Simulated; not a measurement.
Relaxed sheet of Ti2NCl2 (a trial structure of the M2XT2 fcc type), cell area A = 8.872 Å²:

```
CELL_PARAMETERS angstrom
3.20072 0.00000 0.00000
-1.60036 2.77190 0.00000
0.00000 0.00000 35.77061
ATOMIC_POSITIONS crystal
Ti 0.33333 0.66667 0.50367
Ti 0.66667 0.33333 0.44683
N 0.00000 0.00000 0.47525
Cl 0.66667 0.33333 0.55061
Cl 0.33333 0.66667 0.39989
```

All numbers below come from DFT PBE+D3(BJ), scalar-relativistic, plane waves, PAW. Cutoff 420 eV; k points 12×12×1 on the computed 5-atom cell (Γ-centred); Gaussian smearing, width 0.10 eV; no spin polarisation. The sheet is isolated along c (Coulomb cut-off).

Under strain along x with y held, atoms relaxed, stress positive in compression; ΔE is the free energy at this smearing, of which the stress is the derivative:

```csv
strain (%),σxx (N/m),σyy (N/m),ΔE (meV/cell),thickness (Å)
-2,3.733,1.229,20.05,5.427
+2,-3.274,-1.213,18.53,5.356
```

Question: Which in-plane elastic constants follow from the stresses?

Answer: Central differences over Δε = 0.04 give C11 = 175.2 N/m from the stress along the strain and C12 = 61.1 N/m from the stress across it. The sheet is hexagonal, so C22 = C11: Poisson's ratio is C12/C11 = 0.35, Young's modulus (C11² − C12²)/C11 = 154 N/m and the shear modulus (C11 − C12)/2 = 57.1 N/m.

Question: Do the energies agree?

Answer: The second difference [ΔE(−ε) + ΔE(+ε)]/(A·ε²) = (20.05 + 18.53) meV/(8.872 Å² × 0.0004) × 16.02 N/m per eV/Å² = 174.2 N/m should equal C11 = 175.2 N/m; they differ by 0.6 %, so the two routes agree. The stress in compression and in tension differ in size because of the third-order constants.

Question: The unstrained thickness between the outer atoms is 5.391 Å. How does it respond?

Answer: d ln t/dε = (5.356 − 5.427)/(5.391 × 0.04) = -0.33: the sheet thins as it is stretched, as its bonds turn towards the plane.

Spin polarisation was left out, and a magnetic state may lie lower.

The sheet resists in-plane stretching with C11 = 175.2 N/m, and its positive shear modulus of 57.1 N/m means that the computed state is elastically stable against small homogeneous in-plane strains. Most of this stiffness probably comes from the Ti–N core, where nitrogen ties the two metal layers together through strong polar covalent bonds, while the terminal chlorines bind more weakly and on one side only. Compression meets more resistance than tension because short-range repulsion rises faster than bonding weakens on stretching, the usual anharmonicity of a bond.

The thickness response of -0.33 applies with y held. Under uniaxial tension with y free, the sheet would thin less, since the lateral contraction pushes the outer layers apart again. Hexagonal symmetry makes the linear in-plane response isotropic, so Young's modulus and Poisson's ratio hold for any in-plane direction. Homogeneous strain of a single cell doesn't test distortions that enlarge the cell, so dynamical stability remains open.

Wall-clock times with 5 atoms in the input, where recorded: PBE+D3(BJ) cell relaxation, 39 s on 4 threads of Arm Neoverse N1; PBE+D3(BJ) relaxation (3 runs), 60 to 81 s each on 2 threads (processor not recorded). Launch command of the longest: `dft run input.yaml --threads 2 --pin off --max-ram 6144MiB --backend cpu --events-out ev --progress --plain --runs-dir out`. This isn't a like-for-like benchmark. Some hosts were shared with other jobs. The program was a development build.
